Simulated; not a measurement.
Input

```yaml
crystal:
  lattice:
    - [2.5192430436, 0.0, 0.0]
    - [-1.2596215218, 2.1817284741, 0.0]
    - [0.0, 0.0, 4.0694364681]
  atoms:
    - { symbol: Co, position: [0.3333333333, 0.6666666667, 0.25], spin: -1.729, spin_axis: [0, 0, 1] }
    - { symbol: Co, position: [0.6666666667, 0.3333333333, 0.75], spin: -1.729, spin_axis: [0, 0, 1] }
hamiltonian:
  xc: rpbe
  pseudopotentials:
    kind: paw_fr
    paw:
      Co: "pseudopotentials/Co.paw"
basis:
  ecutwfc: 420
  fft_grid_basis: typed
kpoints:
  mp_grid: { grid: [14, 14, 8], shift: [0, 0, 0] }
magnetization:
  noncollinear: true
  spin_orbit: true
scf:
  occupations: { method: fermi_dirac, width: 0.05 }
```

Output

```
Engine: dft, aarch64-unknown-linux-gnu
Pseudopotentials: kind: paw_fr
Pseudopotential: Co, paw_fr, valence charge 17, recommended cutoff 420 eV (normal) 
Functional definition: RPBE
  parameter kappa = 0.804
  parameter beta = 0.06672455060314922
  exchange = rpbe_x(kappa = kappa, mu = beta*pi^2/3)
  correlation = pbe_c(beta = beta)
Crystal: 2 atoms, lattice volume = 22.367 Å³
Basis set: ecut = 420 eV, 439 PW (Γ)
Bands: 42, of which v1, the nominal top of the filled ones, is band 34 counted from 1 (33 counted from 0)
Symmetry: 12 space group operations + 12 with time reversal
Magnetic group: BNS 194.270 (UNI 1500), of the structure as read, at distance tolerance 2.8e-5 Å
k-points: 120 of 1568 (time reversal used)
Projection manifold: j_resolved (fully-relativistic pseudo-atomic orbitals)
Non-local potential: Co, projectors of the file, l = 0: 3, l = 1: 4, l = 2: 6, l = 3: 2
PAW form: soft (Blöchl's): semilocal exchange-correlation on the pseudo side does not see the compensation charge
PAW frozen core: Co, regenerated for the run's functional, and the local potential with it (the file was generated under x = pbe(κ = 0.804, μ = 0.2195149727645171), c = pbe(β = 0.06672455060314922))
PAW one-centre angular grid: Co, 590 points (default); XC on its mesh's 2649 points in the sphere
Initial density: superposition of atomic densities (chi_scale 0.1, normalization cell)
Starting moments: Σ|m| = 3.458 μB on 2 of 2 sites
Initial wavefunctions: pseudopotential atomic-orbital guess
Functional: x = rpbe, c = pbe(β = 0.06672455060314922)
iter 1 solved again at ethr=3.59e-4 eV; its pass at ethr=3.10e-3 eV (dr2=1.22e-1 eV) is discarded
SCF iter   1: F=—  HF=-10262.414852 eV  |F-HF|=—  |Δ(HF+E_count)|=         —  Δρ=6.35e-2  dr2=1.36e-1  dr2_m=2.07e-1  ethr=3.59e-4  |M|=3.19e0 ∫|m|=3.27e0 μB  |m|>n=0.0e0 m-floor=0.0e0 τ_xc=3.3e-48  β_m=1.00  ⟨swp⟩=1.1  Hψ=31335  notcnv=0
eigensolver tolerance schedule calibrated: the retry pair's looser diagonalisation under-reported the residual by θ = 0.10 (0.11/decade); ethr = c·dr2/N_el runs at the constant in force after the calibration composes with the one it found (an armed cap, an earlier calibration), c = 8.1e-2
SCF iter   2: F=—  HF=-10262.457665 eV  |F-HF|=—  |Δ(HF+E_count)|=   4.28e-2  Δρ=1.98e-2  dr2=3.15e-2  dr2_m=2.00e-2  ethr=3.25e-4  |M|=3.16e0 ∫|m|=3.41e0 μB  |m|>n=0.0e0 m-floor=0.0e0 τ_xc=1.0e-20  β_m=1.00  ⟨swp⟩=2.9  Hψ=8809  notcnv=0  defer=6
SCF iter   3: F=—  HF=-10262.481450 eV  |F-HF|=—  |Δ(HF+E_count)|=   2.38e-2  Δρ=8.85e-3  dr2=2.63e-3  dr2_m=4.02e-3  ethr=7.52e-5  |M|=3.17e0 ∫|m|=3.48e0 μB  |m|>n=0.0e0 m-floor=0.0e0 τ_xc=2.0e-20  β_m=1.00  ⟨swp⟩=2.0  Hψ=8907  notcnv=0  defer=55
SCF iter   4: F=—  HF=-10262.518334 eV  |F-HF|=—  |Δ(HF+E_count)|=   3.69e-2  Δρ=5.31e-3  dr2=3.45e-4  dr2_m=1.45e-3  ethr=6.27e-6  |M|=3.18e0 ∫|m|=3.52e0 μB  |m|>n=0.0e0 m-floor=0.0e0 τ_xc=2.7e-20  β_m=1.00  ⟨swp⟩=2.0  Hψ=9982  notcnv=0  defer=69
SCF iter   5: F=—  HF=-10262.543669 eV  |F-HF|=—  |Δ(HF+E_count)|=   2.53e-2  Δρ=4.44e-3  dr2=4.64e-4  dr2_m=1.01e-3  ethr=8.23e-7  |M|=3.20e0 ∫|m|=3.55e0 μB  |m|>n=0.0e0 m-floor=0.0e0 τ_xc=3.2e-20  β_m=1.00  ⟨swp⟩=2.0  Hψ=9112  notcnv=0  defer=69
SCF iter   6: F=—  HF=-10262.558477 eV  |F-HF|=—  |Δ(HF+E_count)|=   1.48e-2  Δρ=3.67e-3  dr2=1.15e-4  dr2_m=6.91e-4  ethr=8.23e-7  |M|=3.22e0 ∫|m|=3.58e0 μB  |m|>n=0.0e0 m-floor=0.0e0 τ_xc=3.5e-20  β_m=1.00  ⟨swp⟩=2.0  Hψ=9091  notcnv=0  defer=69
SCF iter   7: F=—  HF=-10262.567215 eV  |F-HF|=—  |Δ(HF+E_count)|=   8.74e-3  Δρ=2.89e-3  dr2=4.78e-6  dr2_m=4.29e-4  ethr=2.75e-7  |M|=3.24e0 ∫|m|=3.60e0 μB  |m|>n=0.0e0 m-floor=0.0e0 τ_xc=3.7e-20  β_m=1.00  ⟨swp⟩=2.0  Hψ=9088  notcnv=0  defer=69
SCF iter   8: F=—  HF=-10262.572568 eV  |F-HF|=—  |Δ(HF+E_count)|=   5.35e-3  Δρ=2.46e-3  dr2=3.64e-6  dr2_m=3.10e-4  ethr=1.14e-8  |M|=3.25e0 ∫|m|=3.61e0 μB  |m|>n=0.0e0 m-floor=0.0e0 τ_xc=4.0e-20  β_m=1.00  ⟨swp⟩=3.1  Hψ=11473  notcnv=0  defer=69
SCF iter   9: F=—  HF=-10262.575793 eV  |F-HF|=—  |Δ(HF+E_count)|=   3.23e-3  Δρ=1.96e-3  dr2=4.57e-6  dr2_m=1.97e-4  ethr=8.69e-9  |M|=3.26e0 ∫|m|=3.63e0 μB  |m|>n=0.0e0 m-floor=0.0e0 τ_xc=4.0e-20  β_m=0.30  ⟨swp⟩=3.1  Hψ=11847  notcnv=0  defer=69
Mixer restart at iter 9: flushing history
spin-set hold released at iteration 9 (site moments contracting): the magnetisation degrees of freedom join the quasi-Newton model from the next iteration; the mixer history was flushed
SCF iter  10: F=—  HF=-10262.578221 eV  |F-HF|=—  |Δ(HF+E_count)|=   2.43e-3  Δρ=2.81e-3  dr2=1.97e-6  dr2_m=4.05e-4  ethr=8.69e-9  |M|=3.27e0 ∫|m|=3.64e0 μB  |m|>n=0.0e0 m-floor=0.0e0 τ_xc=4.1e-20  β_m=0.53  ⟨swp⟩=3.1  Hψ=10357  notcnv=0  defer=69
SCF iter  11: F=—  HF=-10262.581079 eV  |F-HF|=—  |Δ(HF+E_count)|=   2.86e-3  Δρ=2.89e-3  dr2=5.29e-5  dr2_m=4.27e-4  ethr=4.70e-9  |M|=3.30e0 ∫|m|=3.67e0 μB  |m|>n=0.0e0 m-floor=0.0e0 τ_xc=4.2e-20  β_m=0.82  ⟨swp⟩=3.4  Hψ=13451  notcnv=0  defer=69
SCF iter  12: F=—  HF=-10262.581653 eV  |F-HF|=—  |Δ(HF+E_count)|=   5.73e-4  Δρ=4.36e-3  dr2=2.27e-3  dr2_m=3.94e-6  ethr=4.70e-9  |M|=3.31e0 ∫|m|=3.68e0 μB  |m|>n=0.0e0 m-floor=0.0e0 τ_xc=4.1e-20  β_m=0.53  ⟨swp⟩=3.9  Hψ=14709  notcnv=0  defer=70  recentre
SCF iter  13: F=—  HF=-10262.581169 eV  |F-HF|=—  |Δ(HF+E_count)|=   4.83e-4  Δρ=1.14e-4  dr2=4.83e-9  dr2_m=6.61e-7  ethr=4.70e-9  |M|=3.31e0 ∫|m|=3.68e0 μB  |m|>n=0.0e0 m-floor=0.0e0 τ_xc=4.2e-20  β_m=0.76  ⟨swp⟩=3.6  Hψ=14608  notcnv=0  defer=70
iter 14 did not close the SCF: its close was put off for a magnetic moment that had not settled (scf_convergence_deferred on its scf_iter line)
SCF iter  14: F=-10262.581170 eV  HF=-10262.581170 eV  |F-HF|=6.67e-8  |Δ(HF+E_count)|=   4.35e-7  Δρ=3.23e-5  dr2=1.05e-8  dr2_m=5.34e-8  ethr=1.15e-11  |M|=3.31e0 ∫|m|=3.68e0 μB  |m|>n=0.0e0 m-floor=0.0e0 τ_xc=4.2e-20  β_m=0.88  ⟨swp⟩=3.6  Hψ=13898  notcnv=0
SCF iter  15: F=-10262.581170 eV  HF=-10262.581170 eV  |F-HF|=3.73e-9  |Δ(HF+E_count)|=   7.65e-8  Δρ=9.54e-6  dr2=5.78e-10  dr2_m=4.70e-9  ethr=1.15e-11  |M|=3.31e0 ∫|m|=3.68e0 μB  |m|>n=0.0e0 m-floor=0.0e0 τ_xc=4.3e-20  ⟨swp⟩=1.0  Hψ=14774  notcnv=0
SCF 1 converged in 15 iterations: F = -10262.581170 eV  dr2 = 5.78e-10
SCF converged after 15 iterations
Stability not checked: this state was not tested for a lower state beside it, because this non-collinear magnet's GGA is evaluated by the locally collinear projection, under which the energy is not smooth in the magnetisation (locally_collinear_gga; see scf.lower_state_search)
Magnetization: |M| = 3.3083 μB,  M = (+0.0000, -0.0000, -3.3083) μB
Absolute magnetization: 3.6858 μB (∫|m|, with the PAW one-centre terms)
  site 0: m = (-0.0000, +0.0000, -1.7401) μB, |m| = 1.7401 μB  (R = 1.03 Å)
  site 1: m = (-0.0000, +0.0000, -1.7401) μB, |m| = 1.7401 μB  (R = 1.03 Å)
Free energy (F): -10262.581170 eV
Harris-Foulkes:  -10262.581170 eV  (|F-HF|=3.73e-9)
Internal energy: -10262.564183 eV  (E = F + TS)
E sigma→0 (E₀):  -10262.572676 eV
Entropy (-TS):   -0.016987 eV (-8.494 meV/atom)
Fermi energy:    18.171222 eV
--- Per-component energies (eV) ---
  E_band       = -506.712563
  E_kinetic    = 905.079945
  E_local      = -5750.342616  (includes V_loc(G=0)·N_el)
  E_nonlocal   = 906.924370
  E_hartree    = 2408.484110
  E_xc         = -317.753167
  E_vxc        = -409.342487  (∫ρ·V_xc dr)
  E_paw        = -3040.367840  (= ΣΔE_a)
  E_vpaw       = -975.998027  (= ΣTr[D̂ρ^β])
  E_aug_tail   = 0.000204  (compensation charges beyond the density's cutoff)
  E_ewald      = -5374.496419
  E_core_change = -0.092770  (= ΣΔE_core)
  E_smearing   = -0.016987  (= −TS)
  E_closure    = 0.000000  (closes the sum)
  Σ components = -10262.581170   (vs F -10262.581170, Δ=0.00e0)
```

Timing: the run behind this (2 atoms in its input) took 26 s of wall time on 4 threads (processor not recorded). The program was a development build.
